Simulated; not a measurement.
**ThSi2**

Method: PBE, scalar-relativistic; no spin polarisation; PAW, 420 eV, 10×10×10 k-mesh, Gaussian smearing of 0.05 eV. The datasets are the program's generated set soft_2.

```
Th Si
1.0
    -2.06624    2.06624    7.22717
     2.06624   -2.06624    7.22717
     2.06624    2.06624   -7.22717
Th Si
2 4
Direct
  0.00000 0.00000 0.00000
  0.75000 0.25000 0.50000
  0.41676 0.41676 0.00000
  0.16676 0.66676 0.50000
  0.33324 0.83324 0.50000
  0.58324 0.58324 0.00000
```

The compound is reported in the structure type of the start.

The cell is relaxed to zero pressure at this level.

The cell has space group I4_1/amd (read at 0.01 Å). In it the stress is -0.03, -0.03, 0.05, 0.00, 0.00, 0.00 GPa, so the shape isn't fully relaxed, and the largest force component 0.008 eV/Å. Each change below starts from this cell, without further relaxation. Stress is in GPa, positive in compression, in the order xx, yy, zz, yz, xz, xy; energies are counted from the cell above and are free energies with the smearing's entropy, which match forces and stress in a metal.

What happens when atom 5 (Si) is moved by 0.08 Å along y?

The energy changes by 14.5 meV per cell, and the force on it along the shift is -0.361 eV/Å (−F/u = 4.51 eV/Å²). Stress: 0.00, 0.01, 0.08, -0.10, 0.00, 0.00.
| atom | Fx (eV/Å) | Fy | Fz |
| --- | --- | --- | --- |
| Th1 | 0.000 | 0.127 | 0.018 |
| Th2 | 0.000 | 0.251 | -0.017 |
| Si3 | 0.000 | -0.041 | -0.018 |
| Si4 | 0.000 | -0.005 | 0.001 |
| Si5 | 0.000 | -0.361 | 0.010 |
| Si6 | 0.000 | 0.028 | 0.006 |

One atom was moved along a Cartesian axis, and these forces appeared. Which atom, and about how far?
```
atom  Fx (eV/Å)     Fy      Fz
 Th1      0.000  0.000   0.027
 Th2      0.000  0.000   0.015
 Si3      0.000  0.000  -0.007
 Si4      0.000  0.000  -0.183
 Si5      0.000  0.000   0.092
 Si6      0.000  0.000   0.057
```

Atom 4 (Si) is moved by 0.02 Å along z; the energy changes by 1.9 meV per cell.

What stress follows from an engineering strain of 1 % in yz, atoms carried along?

-0.02, 0.00, 0.06, -0.48, 0.00, 0.00 GPa; the energy changes by 1.8 meV per cell.
| atom | Fx (eV/Å) | Fy | Fz |
| --- | --- | --- | --- |
| Th1 | 0.000 | -0.041 | 0.002 |
| Th2 | 0.000 | 0.041 | -0.002 |
| Si3 | 0.000 | 0.010 | -0.007 |
| Si4 | 0.000 | -0.046 | -0.005 |
| Si5 | 0.000 | -0.010 | 0.007 |
| Si6 | 0.000 | 0.046 | 0.005 |
The change of the stress over the strain gives a clamped-atom stiffness of about 48 GPa for this component.
In a harmonic crystal the energy would rise by V(½Cε² − σ₀ε), with σ₀ the stress of the unstrained cell, = 1.8 meV, which matches.

What stress follows from an engineering strain of 2 % in xz, atoms carried along?

0.07, -0.01, 0.08, 0.00, -0.97, 0.00 GPa; the energy changes by 7.4 meV per cell.
| atom | Fx (eV/Å) | Fy | Fz |
| --- | --- | --- | --- |
| Th1 | 0.083 | 0.000 | -0.006 |
| Th2 | -0.083 | 0.000 | 0.006 |
| Si3 | -0.094 | 0.000 | 0.003 |
| Si4 | 0.018 | 0.000 | -0.005 |
| Si5 | 0.094 | 0.000 | -0.003 |
| Si6 | -0.018 | 0.000 | 0.005 |
The change of the stress over the strain gives a clamped-atom stiffness of about 49 GPa for this component.
In a harmonic crystal the energy would rise by V(½Cε² − σ₀ε), with σ₀ the stress of the unstrained cell, = 7.5 meV, which matches.

All atoms and the cell are disturbed at random:
```
CELL_PARAMETERS angstrom
-2.18823 2.07681 7.40913
2.01367 -2.13680 7.37637
2.12582 2.07438 -7.42628
ATOMIC_POSITIONS crystal
Th 0.00148 0.00866 0.00713
Th 0.74916 0.26178 0.51126
Si 0.39352 0.42524 0.99950
Si 0.17614 0.65712 0.50170
Si 0.35047 0.82795 0.51519
Si 0.57923 0.56925 0.96521
```
Give the energy change, the stress and the forces.

312.4 meV per cell; stress -1.47, -0.75, -2.51, -0.32, 0.39, 1.84 GPa.
```
atom  Fx (eV/Å)      Fy      Fz
 Th1     -0.477  -0.158  -0.199
 Th2     -0.523   0.114   0.049
 Si3     -0.490   0.197   0.809
 Si4      0.377  -0.821   0.447
 Si5      0.536  -0.229  -0.123
 Si6      0.576   0.898  -0.984
```

All atoms and the cell are disturbed at random:
```xyz
6
Lattice="-2.0524 2.1203 7.2689 2.1058 -2.0446 7.2625 2.0564 2.0486 -7.2472" Properties=species:S:1:pos:R:3 pbc="T T T"
Th    0.0056   -0.0067   -0.0708
Th    0.0437    2.1183    3.5641
Si   -0.0145   -0.0376    6.1050
Si    2.0674    0.0746    2.4247
Si    2.1167   -0.0326    4.9521
Si    0.0387    0.1050    8.4808
```
Give the energy change, the stress and the forces.

154.7 meV per cell; stress -1.44, -1.84, -1.46, -0.64, -0.16, -0.05 GPa.
```tsv
atom	Fx (eV/Å)	Fy	Fz
Th1	-0.133	-0.296	0.504
Th2	-0.263	-0.121	0.442
Si3	0.440	0.340	-0.261
Si4	0.198	-0.225	0.193
Si5	-0.297	0.377	-0.858
Si6	0.055	-0.075	-0.021
```

These numbers lack spin–orbit coupling.

The silicon sublattice resists displacement very unevenly. Each Si has three Si neighbours in a nearly trigonal plane, and these planes are twisted by a right angle across the bonds along z. Moving Si4 along z stretches and compresses bonds within its plane, and most of the reaction falls on Si5 and Si6. For Si5, y is the out-of-plane direction: the restoring force per displacement is clearly smaller, at 4.51 eV/Å², and the reaction is carried almost entirely by the two Th atoms. This suggests that Th–Si contacts, more than the Si network's own bending stiffness, hold silicon in its plane. That fits the usual picture of a covalent silicon net with polar Th–Si bonding, probably with some Th 6d–Si 3p mixing.

The near-equal shear stiffnesses of 48 and 49 GPa follow from tetragonal symmetry and are no independent sign of isotropic bonding. Since both shears leave forces on the atoms, internal relaxation would lower these values.

Run times: 7 timed runs behind this (PBE single point; inputs of 6 atoms) took 15 to 52 s of wall time each (median 41 s), on 4 threads of Arm Neoverse V1. Launch command: `dft run input.yaml --threads 4 --pin off --max-ram 8192MiB --backend cpu --events-out ev --progress --plain --runs-dir out`. The hosts were shared, so the times are rough. The program was a development build.
